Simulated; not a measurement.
Theory: DFT PBE, scalar-relativistic, plane waves, PAW. All cells share a 420 eV cutoff and Γ-centred k meshes spaced about 0.3 Å⁻¹ or finer (0.25 for metals, 2π included). These runs have no spin polarisation.

Temperature and zero-point effects are left out.

Compare these two cells of Sc7W, each relaxed at this level.

A.

```
CELL_PARAMETERS angstrom
-3.55059 3.55059 3.55059
3.55059 -3.55059 3.55059
3.55059 3.55059 -3.55059
ATOMIC_POSITIONS crystal
Sc 0.50000 0.50000 0.50000
Sc 0.00000 0.00000 0.50000
Sc 0.00000 0.50000 0.00000
Sc 0.50000 0.00000 0.00000
Sc 0.00000 0.50000 0.50000
Sc 0.50000 0.00000 0.50000
Sc 0.50000 0.50000 0.00000
W 0.00000 0.00000 0.00000
```

B.

```
CELL_PARAMETERS angstrom
0.00000 4.46904 4.46904
4.46904 0.00000 4.46904
4.46904 4.46904 0.00000
ATOMIC_POSITIONS crystal
Sc 0.50000 0.50000 0.50000
Sc 0.50000 0.00000 0.00000
Sc 0.00000 0.50000 0.00000
Sc 0.00000 0.00000 0.50000
Sc 0.00000 0.50000 0.50000
Sc 0.50000 0.00000 0.50000
Sc 0.50000 0.50000 0.00000
W 0.00000 0.00000 0.00000
```

Question: Which is lower in energy, and by how much?

Answer: B is lower, by 76 meV/atom. A has space group Im-3m (No. 229), 22.4 Å³/atom and no gap on its mesh; B has space group Fm-3m (No. 225), 22.3 Å³/atom and no gap. Counting all near atoms (those within 1.25 times the shortest distance at each site; a plus sign parts nearer from farther groups), A has Sc 8+6, W 8+6 and B has Sc 12, W 12. Even the lower one lies +0.18 eV/atom against the reference forms of the elements (uncorrected), so neither is stable at this level. In A, Sc on a site of symmetry -3m has 2 W at 3.07 Å, 6 Sc at 3.07 Å and 6 Sc at 3.55 Å; Sc on a site of symmetry 4/mmm has 8 Sc at 3.07 Å, 2 W at 3.55 Å and 4 Sc at 3.55 Å; around W lie 8 Sc at 3.07 Å and 6 Sc at 3.55 Å. In B, Sc on a site of symmetry m-3m has 12 Sc at 3.16 Å; Sc on a site of symmetry mmm has 10 Sc at 3.16 Å and 2 W at 3.16 Å; W is surrounded by 12 Sc at 3.16 Å. Both come from trial cells of a structure search, whose lowest cell (P-3m1, 23.4 Å³/atom) lies 77 meV/atom below the lower of the two.

These runs have no spin–orbit coupling, which can matter for W. Trial moments fell under 0.15 μB along the way in Im-3m and Fm-3m; another start might hold them. Cells relaxed within their symmetry can be saddle points. Some types were kept out of the candidates beforehand, so the set may lack a known form.

Wall-clock times, where recorded: PBE single point (2 runs, 8 atoms), 15 to 16 s each; PBE cell relaxation (3 runs, 8 to 16 atoms), 22 s to 13 min each. They ran on one thread of Intel Xeon 6975P-C (Granite Rapids). Launch command: `dft run input.yaml --threads 1 --pin off --max-ram 2560MiB --backend cpu --events-out ev --progress --plain --runs-dir out`. Each time covers all that its run computed. The hosts were shared, and the program was a development build.
